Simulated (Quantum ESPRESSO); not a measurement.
# TiSe (Pm-3m) in Quantum ESPRESSO: reference runs

Reference runs on TiSe: the cell as given and a disturbed copy, and energy against volume gives the equilibrium volume and stiffness.

Everything below comes from runs of Quantum ESPRESSO 7.5. Logs are shortened: lines on timing, memory, paths and dates and some standing lists are left out, and cuts for length are marked.

### Step 1. Starting point

It takes space group Pm-3m (No. 221, cubic). The conventional cell has a = 3.204 Å, b = 3.204 Å, c = 3.204 Å, α = 90.00°, β = 90.00°, γ = 90.00°. Ti (site symmetry m-3m) has 8 Se at 2.77 Å as nearest neighbours. Around Se (site symmetry m-3m) lie 8 Ti at 2.77 Å.

The cell was built by a generator and needn't be a form met in nature.

### Step 2. Single point, PBE

pw.in

```
&CONTROL
  calculation = 'scf'
  prefix = 'pwscf'
  outdir = './tmp'
  pseudo_dir = './pseudo'
  tprnfor = .true.
  tstress = .true.
  disk_io = 'nowf'
/
&SYSTEM
  ibrav = 0
  nat = 2
  ntyp = 2
  ecutwfc = 55
  ecutrho = 440
  nbnd = 15
  occupations = 'smearing'
  smearing = 'fd'
  degauss = 0.00367493
/
&ELECTRONS
  conv_thr = 4d-10
  electron_maxstep = 120
  mixing_beta = 0.5
/
ATOMIC_SPECIES
Ti    47.8670 ti_pbe_v1.4.uspp.F.UPF
Se    78.9710 Se_pbe_v1.uspp.F.UPF
CELL_PARAMETERS angstrom
   3.2035900000    0.0000000000    0.0000000000
   0.0000000000    3.2035900000    0.0000000000
   0.0000000000    0.0000000000    3.2035900000
ATOMIC_POSITIONS crystal
Ti     0.0000000000    0.0000000000    0.0000000000
Se     0.5000000000    0.5000000000    0.5000000000
K_POINTS automatic
8 8 8 0 0 0
```

Potentials or basis: SSSP 1.3 efficiency PBE.

Run with:

```
$ OMP_NUM_THREADS=1 pw.x -in pw.in > pw.out
```

pw.out:

```text
This program is part of the open-source Quantum ESPRESSO suite
     for quantum simulation of materials; please cite
[... 9 lines left out ...]
     --------------------
     sticks:   dense  smooth     PW     G-vecs:    dense   smooth      PW
     Sum        1281     641    197                34505    12197    2109

     Using Slab Decomposition

     bravais-lattice index     =            0
     lattice parameter (alat)  =       6.0539  a.u.
     unit-cell volume          =     221.8745 (a.u.)^3
     number of atoms/cell      =            2
     number of atomic types    =            2
     number of electrons       =        18.00
     number of Kohn-Sham states=           15
     kinetic-energy cutoff     =      55.0000  Ry
     charge density cutoff     =     440.0000  Ry
     scf convergence threshold =      4.0E-10
     mixing beta               =       0.5000
     number of iterations used =            8  plain     mixing
     Exchange-correlation= SLA  PW   PBE  PBE
                           (   1   4   3   4   0   0   0)

     celldm(1)=   6.053908  celldm(2)=   0.000000  celldm(3)=   0.000000
     celldm(4)=   0.000000  celldm(5)=   0.000000  celldm(6)=   0.000000

     crystal axes: (cart. coord. in units of alat)
               a(1) = (   1.000000   0.000000   0.000000 )
               a(2) = (   0.000000   1.000000   0.000000 )
               a(3) = (   0.000000   0.000000   1.000000 )

     reciprocal axes: (cart. coord. in units 2 pi/alat)
               b(1) = (  1.000000  0.000000  0.000000 )
               b(2) = (  0.000000  1.000000  0.000000 )
               b(3) = (  0.000000  0.000000  1.000000 )

     PseudoPot. # 1 for Ti read from file:
     ti_pbe_v1.4.uspp.F.UPF
     Pseudo is Ultrasoft + core correction, Zval = 12.0
     Generated by new atomic code, or converted to UPF format
     Using radial grid of  851 points,  6 beta functions with:
                l(1) =   0
                l(2) =   0
                l(3) =   1
                l(4) =   1
                l(5) =   2
                l(6) =   2
     Q(r) pseudized with  6 coefficients,  rinner =    1.000   1.000   1.000
                                                       1.000   1.000

     PseudoPot. # 2 for Se read from file:
     Se_pbe_v1.uspp.F.UPF
     Pseudo is Ultrasoft + core correction, Zval =  6.0
     Generated by new atomic code, or converted to UPF format
     Using radial grid of  877 points,  6 beta functions with:
                l(1) =   0
                l(2) =   0
                l(3) =   1
                l(4) =   1
                l(5) =   2
                l(6) =   2
     Q(r) pseudized with  8 coefficients,  rinner =    1.300   1.300   1.300
                                                       1.300   1.300

     atomic species   valence    mass     pseudopotential
     Ti               12.00    47.86700     Ti( 1.00)
     Se                6.00    78.97100     Se( 1.00)

     48 Sym. Ops., with inversion, found

   Cartesian axes

     site n.     atom                  positions (alat units)
         1        Ti     tau(   1) = (   0.0000000   0.0000000   0.0000000  )
         2        Se     tau(   2) = (   0.5000000   0.5000000   0.5000000  )

     number of k points=    35  Fermi-Dirac smearing, width (Ry)=  0.0037
                       cart. coord. in units 2pi/alat
        k(    1) = (   0.0000000   0.0000000   0.0000000), wk =   0.0039062
        k(    2) = (   0.0000000   0.0000000   0.1250000), wk =   0.0234375
        k(    3) = (   0.0000000   0.0000000   0.2500000), wk =   0.0234375
        k(    4) = (   0.0000000   0.0000000   0.3750000), wk =   0.0234375
        k(    5) = (   0.0000000   0.0000000  -0.5000000), wk =   0.0117188
        k(    6) = (   0.0000000   0.1250000   0.1250000), wk =   0.0468750
[... 27 lines left out ...]
        k(   34) = (   0.3750000  -0.5000000  -0.5000000), wk =   0.0234375
        k(   35) = (  -0.5000000  -0.5000000  -0.5000000), wk =   0.0039062

     Dense  grid:    34505 G-vectors     FFT dimensions: (  45,  45,  45)

     Smooth grid:    12197 G-vectors     FFT dimensions: (  30,  30,  30)

     Check: negative core charge=   -0.000002

     Initial potential from superposition of free atoms

     starting charge      16.9999, renormalised to      18.0000

     negative rho (up, down):  1.407E-03 0.000E+00
     Starting wfcs are   14 randomized atomic wfcs +    1 random wfcs

     Self-consistent Calculation

     iteration #  1     ecut=    55.00 Ry     beta= 0.50
     Davidson diagonalization with overlap
     ethr =  1.00E-02,  avg # of iterations =  4.5

     Threshold (ethr) on eigenvalues was too large:
     Diagonalizing with lowered threshold

     Davidson diagonalization with overlap
     ethr =  8.52E-04,  avg # of iterations =  1.2

     negative rho (up, down):  1.297E-03 0.000E+00

     total energy              =    -162.93055754 Ry
     estimated scf accuracy    <       0.16007543 Ry

     iteration #  2     ecut=    55.00 Ry     beta= 0.50
     Davidson diagonalization with overlap
     ethr =  8.89E-04,  avg # of iterations =  2.6

     negative rho (up, down):  8.893E-04 0.000E+00

     total energy              =    -162.94779253 Ry
     estimated scf accuracy    <       0.13328671 Ry

     iteration #  3     ecut=    55.00 Ry     beta= 0.50
     Davidson diagonalization with overlap
     ethr =  7.40E-04,  avg # of iterations =  1.5
[... 42 lines left out ...]
     iteration #  8     ecut=    55.00 Ry     beta= 0.50
     Davidson diagonalization with overlap
     ethr =  7.01E-10,  avg # of iterations =  1.9

     negative rho (up, down):  4.206E-04 0.000E+00

     total energy              =    -162.97862705 Ry
     estimated scf accuracy    <          3.1E-09 Ry

     iteration #  9     ecut=    55.00 Ry     beta= 0.50
     Davidson diagonalization with overlap
     ethr =  1.70E-11,  avg # of iterations =  4.5

     negative rho (up, down):  4.206E-04 0.000E+00

     End of self-consistent calculation

          k = 0.0000 0.0000 0.0000 (  1551 PWs)   bands (ev):

   -43.8034 -20.0068 -20.0068 -20.0068  -2.3317  11.7695  11.7695  11.9026
    11.9026  11.9026  14.9029  14.9029  14.9029  16.5677  21.7515

          k = 0.0000 0.0000 0.1250 (  1519 PWs)   bands (ev):

   -43.8014 -20.0311 -20.0045 -20.0045  -2.1648   9.9991  11.7469  11.7469
    11.8741  12.9055  14.9295  15.1848  15.1848  17.4210  21.4466

          k = 0.0000 0.0000 0.2500 (  1514 PWs)   bands (ev):

   -43.7966 -20.0896 -19.9989 -19.9989  -1.7127   7.9169  11.4280  11.4280
    12.1487  13.8916  14.9948  15.8853  15.8853  18.4610  20.6929

          k = 0.0000 0.0000 0.3750 (  1522 PWs)   bands (ev):

   -43.7919 -20.1474 -19.9933 -19.9933  -1.1566   6.2813  11.1592  11.1592
    12.4636  15.0048  15.0615  16.7190  16.7190  18.8178  19.9145
[... 38 lines left out ...]
   -43.7834 -20.1570 -20.0673 -19.9843  -0.5400   6.4275   9.1513  11.7608
    12.6521  14.3914  15.2519  15.5229  16.0351  18.5424  20.6864

          k = 0.0000 0.3750 0.3750 (  1542 PWs)   bands (ev):

   -43.7807 -20.1264 -20.1229 -19.9816  -0.4187   7.4644   7.8939  12.3003
    12.4297  13.9892  14.8030  15.4179  15.4807  18.0530  21.6753

          k = 0.0000 0.3750-0.5000 (  1536 PWs)   bands (ev):

   -43.7787 -20.1469 -20.1207 -19.9796  -0.2609   7.1850   8.0349  12.1369
    12.5943  13.9930  14.7143  14.9027  15.6465  17.8116  22.0558

          k = 0.0000-0.5000-0.5000 (  1516 PWs)   bands (ev):

   -43.7768 -20.1427 -20.1427 -19.9777  -0.1316   7.6000   7.6000  11.7172
    13.5306  13.8435  13.8435  14.5358  15.7753  17.6796  23.7065

          k = 0.1250 0.1250 0.1250 (  1524 PWs)   bands (ev):

   -43.7975 -20.0295 -20.0243 -20.0243  -1.8509  10.1586  10.1586  10.1619
    13.2446  13.2446  15.1484  15.1484  15.2876  19.2197  22.3148

          k = 0.1250 0.1250 0.2500 (  1520 PWs)   bands (ev):

   -43.7928 -20.0834 -20.0213 -20.0183  -1.4361   8.1903  10.2070  10.5124
    12.9316  14.0304  14.8164  15.5089  15.9316  20.0480  21.8762

          k = 0.1250 0.1250 0.3750 (  1519 PWs)   bands (ev):

   -43.7880 -20.1398 -20.0152 -20.0124  -0.9331   6.6461  10.2253  10.8544
    12.8039  14.4325  15.0866  15.5869  16.7056  20.0956  21.4698
[... 18 lines left out ...]
   -43.7815 -20.1532 -20.0647 -20.0060  -0.4230   6.5660   9.1088  11.1695
    12.8563  14.0887  14.5176  15.6520  16.7703  18.7814  21.2918

          k = 0.1250 0.3750 0.3750 (  1543 PWs)   bands (ev):

   -43.7788 -20.1231 -20.1197 -20.0030  -0.2857   7.5607   7.8698  11.3072
    12.6861  14.0258  14.2975  15.5915  16.2470  18.2054  21.5339

          k = 0.1250 0.3750-0.5000 (  1536 PWs)   bands (ev):

   -43.7769 -20.1434 -20.1176 -20.0008  -0.1215   7.2229   8.0027  11.5531
    12.3949  14.0112  14.1025  15.7048  16.1680  17.8792  21.9035

          k = 0.1250-0.5000-0.5000 (  1536 PWs)   bands (ev):

   -43.7750 -20.1394 -20.1394 -19.9987   0.0192   7.5622   7.5622  11.7442
    12.0511  14.0003  14.0003  15.7841  15.8346  17.6513  22.2570

          k = 0.2500 0.2500 0.2500 (  1520 PWs)   bands (ev):

   -43.7835 -20.0746 -20.0652 -20.0652  -0.7230   8.7783   8.7783   9.0276
    13.5789  13.5789  14.7071  15.9861  15.9861  19.4746  22.1839

          k = 0.2500 0.2500 0.3750 (  1523 PWs)   bands (ev):

   -43.7789 -20.1222 -20.0638 -20.0584  -0.3103   7.4608   8.7791   9.6810
    13.4067  13.8181  14.2813  15.7913  16.7124  19.1305  20.5359

          k = 0.2500 0.2500-0.5000 (  1528 PWs)   bands (ev):

   -43.7770 -20.1441 -20.0609 -20.0555  -0.1114   6.9178   8.7761  10.0821
    13.3655  13.6068  14.2113  15.8042  17.1122  19.1361  19.8107

          k = 0.2500 0.3750 0.3750 (  1525 PWs)   bands (ev):

   -43.7743 -20.1151 -20.1119 -20.0544   0.0727   7.7718   7.8080   9.5623
    13.3157  14.0931  14.1499  15.9171  16.7300  18.5183  20.0006

          k = 0.2500 0.3750-0.5000 (  1528 PWs)   bands (ev):

   -43.7724 -20.1350 -20.1100 -20.0517   0.2564   7.3001   7.9124   9.6772
    13.1401  14.1202  14.3341  15.8466  16.9574  18.0176  19.9652

          k = 0.2500-0.5000-0.5000 (  1528 PWs)   bands (ev):

   -43.7705 -20.1312 -20.1312 -20.0491   0.4319   7.4698   7.4698   9.6148
    13.0024  14.4781  14.4781  15.8053  16.7603  17.5011  20.1660

          k = 0.3750 0.3750 0.3750 (  1529 PWs)   bands (ev):

   -43.7698 -20.1083 -20.1042 -20.1042   0.5060   7.7418   7.7418   8.3721
    14.0215  14.3204  14.3205  16.4963  16.4963  18.6422  18.9496

          k = 0.3750 0.3750-0.5000 (  1542 PWs)   bands (ev):

   -43.7680 -20.1266 -20.1036 -20.1009   0.7185   7.3579   7.7132   8.2779
    14.1784  14.4028  14.8818  15.9907  17.2184  17.7914  18.4454

          k = 0.3750-0.5000-0.5000 (  1528 PWs)   bands (ev):

   -43.7661 -20.1231 -20.1231 -20.0991   0.9481   7.3764   7.3764   7.9835
    14.4030  15.2668  15.2668  15.8267  17.0088  17.1583  18.3380

          k =-0.5000-0.5000-0.5000 (  1568 PWs)   bands (ev):

   -43.7643 -20.1197 -20.1197 -20.1197   1.2115   7.3375   7.3375   7.3375
    15.8356  15.8356  15.9848  15.9848  17.2670  17.2670  17.2670

     the Fermi energy is    13.5749 ev

!    total energy              =    -162.97862705 Ry
     estimated scf accuracy    <          1.0E-10 Ry
     smearing contrib. (-TS)   =      -0.00047900 Ry
     internal energy E=F+TS    =    -162.97814805 Ry

     The total energy is F=E-TS. E is the sum of the following terms:
     one-electron contribution =     -39.81831088 Ry
     hartree contribution      =      28.21405270 Ry
     xc contribution           =     -47.93783577 Ry
     ewald contribution        =    -103.43605410 Ry

     convergence has been achieved in   9 iterations

     negative rho (up, down):  4.206E-04 0.000E+00

     Forces acting on atoms (cartesian axes, Ry/au):

     atom    1 type  1   force =     0.00000000    0.00000000    0.00000000
     atom    2 type  2   force =     0.00000000    0.00000000    0.00000000

     Total force =     0.000000     Total SCF correction =     0.000000

     Computing stress (Cartesian axis) and pressure

     negative rho (up, down):  4.206E-04 0.000E+00
          total   stress  (Ry/bohr**3)                   (kbar)     P=       -1.15
  -0.00000780   0.00000000   0.00000000           -1.15        0.00        0.00
   0.00000000  -0.00000780   0.00000000            0.00       -1.15        0.00
   0.00000000   0.00000000  -0.00000780            0.00        0.00       -1.15

=------------------------------------------------------------------------------=
   JOB DONE.
=------------------------------------------------------------------------------=
```

Run time: 18 s. Hardware: 1 thread of Arm Neoverse V1, shared host; peak memory 0.16 GiB.

Results:

```yaml
Free_energy: -2217.4372 eV
Pressure: -0.1 GPa
Band_gap_on_the_k_mesh: none (metal or under the smearing width)
```

(Part 1 of 2 ends here.)
